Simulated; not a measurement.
The calculation used DFT PBE, scalar-relativistic, plane waves, PAW. Plane waves to 420 eV, a 12×12×12 mesh through Γ for the 6-atom cell and 0.02 eV Gaussian smearing; no spin polarisation.

Energies over the elements count from the elements' standard structures at the same level (O₂ as a molecule), with no fitted energy shifts.

Question: Suggest a trial structure for a tetragonal wide-gap insulator made of Be, O and Zn, with a gap near 3.1 eV, a formation energy near −2.21 eV/atom and a density near 4.26 g/cm³, in a cell of 6 atoms.

Answer: Be₂ZnO₃, space group I-4m2 (No. 119). Be is surrounded by 4 O at 1.68–1.69 Å; Zn is surrounded by 4 O at 1.96 Å; O on a site of symmetry 2mm is surrounded by 2 Be at 1.68 Å and 2 Zn at 1.96 Å; around O on a site of symmetry -4m2 lie 4 Be at 1.69 Å.

```cif
data_structure
_symmetry_space_group_name_H-M 'P 1'
_symmetry_Int_Tables_number 1
_cell_length_a 6.6412
_cell_length_b 6.6412
_cell_length_c 6.6412
_cell_angle_alpha 155.270
_cell_angle_beta 155.270
_cell_angle_gamma 35.256
_cell_volume 51.20
loop_
_atom_site_label
_atom_site_type_symbol
_atom_site_fract_x
_atom_site_fract_y
_atom_site_fract_z
_atom_site_occupancy
Be1 Be 0.82212 0.82212 0.00000 1
Be2 Be 0.17788 0.17788 0.00000 1
Zn1 Zn 0.50000 0.50000 0.00000 1
O1 O 0.89312 0.39312 0.50000 1
O2 O 0.25000 0.75000 0.50000 1
O3 O 0.60688 0.10688 0.50000 1
```

- Volume per atom: 8.53 Å³
- Density: 4.26 g/cm³
- Formation energy: −2.205 eV/atom
- Gap on the 12×12×12 mesh of the 6-atom cell: 3.08 eV

The cell was found from a structure generator's guess, not taken from experiment. The answer needn't be unique; the calculation gave this one.

Kohn–Sham gaps at this level usually fall short of measured ones. This cell was reached by moving the atoms of another relaxed cell at random and relaxing again, last within the group found; it had no such test of its own.

Wall time of the runs with 6 atoms in the input, where recorded: PBE single point, 5.6 s; PBE cell relaxation, 77 s. They ran on one thread of Arm Neoverse V2. Launch command: `dft run input.yaml --threads 1 --pin off --max-ram 2560MiB --backend cpu --events-out ev --progress --plain --runs-dir out`. This isn't a like-for-like benchmark. The hosts were shared, and the program was a development build.
